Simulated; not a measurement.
**5 guesses for MgZnTe₃ and where they end**

Level of theory: DFT PBE, scalar-relativistic, plane waves, PAW. Settings: cutoff 420 eV, Γ-centred meshes spaced at most about 0.3 Å⁻¹, and about 0.25 Å⁻¹ or finer for metals (2π included), Gaussian smearing. No spin polarisation in the final relaxations.

Each guess was relaxed in cell and atoms at zero pressure, within the symmetry of its start. Temperature and zero-point effects are left out. Coordination counts Te atoms around Mg and Zn (those within 1.25 times the shortest such distance or 1.15 times the sum of covalent radii, 1.27 where that leaves under three; a plus sign parts nearer from farther groups; the shortest distance is added where it exceeds 1.18 times the sum of covalent radii).

```csv
guess,made from,start group,V start (Å³/atom),end group,V end (Å³/atom),coordination at the end,gap on mesh (eV),E over the lowest end (meV/atom)
1,TlZnF3 type,P4mm,23.2,P4mm,34.7,"Mg 4, Zn 1+5",0,157
2,Ag3SI type,R32,25.9,R32,32.2,"Mg 3, Zn 6",0,0
3,Er3InN type,Pm-3m,26.2,?,?,?,?,?
4,ZrBRh3 type,Pm-3m,28.8,Pm-3m (cubic perovskite),30.4,"Mg 12 from 3.8 Å, Zn 6",0,466
5,random cell,P4/mmm,28.4,P4/mmm,35.6,"Mg 8 from 3.9 Å, Zn 2",0,514
```

Guess 3 as it starts:

```cif
data_structure
_symmetry_space_group_name_H-M 'P 1'
_symmetry_Int_Tables_number 1
_cell_length_a 5.0800
_cell_length_b 5.0800
_cell_length_c 5.0800
_cell_angle_alpha 90.000
_cell_angle_beta 90.000
_cell_angle_gamma 90.000
_cell_volume 131.10
loop_
_atom_site_label
_atom_site_type_symbol
_atom_site_fract_x
_atom_site_fract_y
_atom_site_fract_z
_atom_site_occupancy
Mg1 Mg 0.50000 0.50000 0.50000 1
Zn1 Zn 0.00000 0.00000 0.00000 1
Te1 Te 0.50000 0.50000 0.00000 1
Te2 Te 0.00000 0.50000 0.50000 1
Te3 Te 0.50000 0.00000 0.50000 1
```

Problem. Predict the end of this guess and its energy over the lowest end.

Solution. It ends in the cubic perovskite type, space group Pm-3m (No. 221), with a = 5.493 Å, 33.1 Å³/atom and no gap. It lies 0.58 eV/atom over the lowest end, above guess 5 and so the highest of the set. Counting Te atoms around Mg and Zn, this end has Mg 6, Zn 12 from 3.9 Å and the lowest (guess 2) has Mg 3, Zn 6.

```xyz
5
Lattice="5.4929 0.0000 0.0000 0.0000 5.4929 0.0000 0.0000 0.0000 5.4929" Properties=species:S:1:pos:R:3 pbc="T T T"
Mg    2.7464    2.7464    2.7464
Zn    0.0000    0.0000    0.0000
Te    2.7464    2.7464    0.0000
Te    0.0000    2.7464    2.7464
Te    2.7464    0.0000    2.7464
```

The zero of energy is the elements' standard structures at the same level; no fitted shifts are applied.

Problem. Is the lowest end bound against the elements?

Solution. Yes: its formation energy is −0.22 eV/atom. Whether it is stable depends on the other phases of the system, which aren't compared here.

These runs have no spin–orbit coupling, which can matter for Te. A magnetic state wasn't ruled out in cells without spin, among them Pm-3m at 33.1 Å³/atom. The reference form of Te is held partly by dispersion forces, which this level lacks. Cells relaxed within their symmetry can be saddle points. A lower structure may well exist outside this small set. Some structure types and database cells were kept out of the candidates from the start, so a known form may be missing.

Run times: 5 of the runs behind this (PBE cell relaxation; inputs of 5 atoms) needed 1.8 to 8 min of wall time each (median 3.6 min), on one thread of Intel Xeon at 2.5 GHz (Skylake/Cascade Lake). Launch command: `dft run input.yaml --threads 1 --pin off --max-ram 2560MiB --backend cpu --events-out ev --progress --plain --runs-dir out`. The hosts were shared, so the times are rough. The program was a development build.
